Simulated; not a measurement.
## Se and S on the sites of zinc blende: ordering energies of Be3Se2S

Method: DFT PBE, scalar-relativistic, plane waves, PAW. All cells share a 420 eV cutoff and Γ-centred k meshes spaced about 0.3 Å⁻¹ or finer (0.25 for metals, 2π included). No spin polarisation.

All energies are static (0 K, no zero-point motion). Each row is a relaxed arrangement of Se and S on shared sites of the zinc blende type. The column n gives the unlike atoms among the 12 nearest shared sites, averaged over those sites; energies count from the lowest row.

```tsv
row	space group	source	atoms	n (of 12)	V (Å³/atom)	gap on mesh (eV)	ΔE (meV/atom)
1	P3m1 (No. 156)	invented	6	4.00	16.39	2.61	7.5
2	I-4m2 (No. 119)	invented	6	5.33	16.36	2.72	?
3	Imm2 (No. 44)	invented	6	6.67	16.35	2.68	0.0
```

The cell of row 2:

```
Be Se S
1.0
    -1.79554    1.79554    7.61209
     1.79554   -1.79554    7.61209
     1.79554    1.79554   -7.61209
Be Se S
3 2 1
Direct
  0.75000 0.25000 0.50000
  0.07728 0.57728 0.50000
  0.42272 0.92272 0.50000
  0.66387 0.66387 0.00000
  0.33613 0.33613 0.00000
  0.00000 0.00000 0.00000
```

**Question.** Take rows 1 and 3 to fix a model with nearest pairs alone, and estimate the missing value.

**Answer.** The slope is (0.0 − 7.5)/(6.67 − 4.00) = -2.81 meV/atom for each unlike neighbour. At n = 5.33 that gives 7.5 + (-2.81) × (5.33 − 4.00) = 3.8 meV/atom. The computed value is 3.7 meV/atom, so the model is off by +0.1. For this one row the model comes near; strain from unlike sizes and farther pairs are left out.

Kohn–Sham gaps at this level usually fall short of measured ones. Only small cells were tried; in real samples the shared sites are often disordered. Some candidate types were left out of the draw beforehand, so a known form may be missing.

Wall times, where recorded: PBE cell relaxation (10 runs, 6 to 12 atoms), 5.7 to 83 s each on one thread; PBE phonon run, 6.5 min on 3 threads. They ran on Intel Xeon 6975P-C (Granite Rapids). Launch command of the longest: `dft run input.yaml --threads 3 --pin off --max-ram 7680MiB --backend cpu --events-out ev --progress --plain --runs-dir out`. Each time covers all that its run computed. The hosts were shared, so the times are rough. The program was a development build.
